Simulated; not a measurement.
## Structure relaxation of ZnP3

Computed with DFT PBE, scalar-relativistic, plane waves, PAW. Cutoff 420 eV, Γ-centred k mesh, Gaussian smearing, no spin polarisation in the final step.

ZnP3 was placed on the sites of a reported ReO3 cell (P6_322, No. 182), with Zn in place of Re, P in place of O, at a guessed volume.

```yaml
crystal:
  lattice:
    - [5.87278, 0.00000, 0.00000]
    - [-2.93639, 5.08598, 0.00000]
    - [0.00000, 0.00000, 5.42699]
  atoms:
    - { symbol: Zn, position: [0.33333, 0.66667, 0.25000] }
    - { symbol: Zn, position: [0.66667, 0.33333, 0.75000] }
    - { symbol: P, position: [0.33330, 0.00000, 0.00000] }
    - { symbol: P, position: [0.33330, 0.33330, 0.50000] }
    - { symbol: P, position: [0.00000, 0.33330, 0.00000] }
    - { symbol: P, position: [0.66670, 0.00000, 0.50000] }
    - { symbol: P, position: [0.66670, 0.66670, 0.00000] }
    - { symbol: P, position: [0.00000, 0.66670, 0.50000] }
```

Cell and atoms relax at zero pressure; the relaxation can't lower the symmetry of the start. After a coarse first stage the cell is made exact in the group found at 0.06 Å.

Energies over the elements count from the elements' standard structures at the same level, with no empirical corrections.

**Question.** What does it relax into?

**Answer.** It keeps P6_322 (No. 182), but not the shape of the type it started on. Conventional cell: a = 5.734 Å, c = 5.172 Å. Zn has 6 P at 2.61 Å; P is coordinated by 2 P at 2.29 Å, 2 Zn at 2.61 Å and 4 P at 2.91 Å.

```xyz
8
Lattice="5.7338 0.0000 0.0000 -2.8669 4.9657 0.0000 0.0000 0.0000 5.1720" Properties=species:S:1:pos:R:3 pbc="T T T"
Zn    0.0000    3.3104    1.2930
Zn    2.8669    1.6552    3.8790
P     1.3249    0.0000    0.0000
P     0.6624    1.1474    2.5860
P    -0.6624    1.1474    0.0000
P     4.4090    0.0000    2.5860
P     2.2045    3.8183    0.0000
P    -2.2045    3.8183    2.5860
```

**Question.** What are its volume, energy, density and gap?

**Answer.** The volume per atom is 18.41 Å³, the density is 3.57 g/cm³ and the energy over the elements is 0.40 eV/atom. The gap on the 12×12×8 mesh is 0 eV (a metal).

The final run used a 12×12×8 mesh on its 8-atom cell and 0.10 eV smearing. The k mesh leaves about 4 meV/atom of noise in metals. A structure relaxed within its symmetry needn't be a true minimum. The steps took roughly 9 core-minutes in all.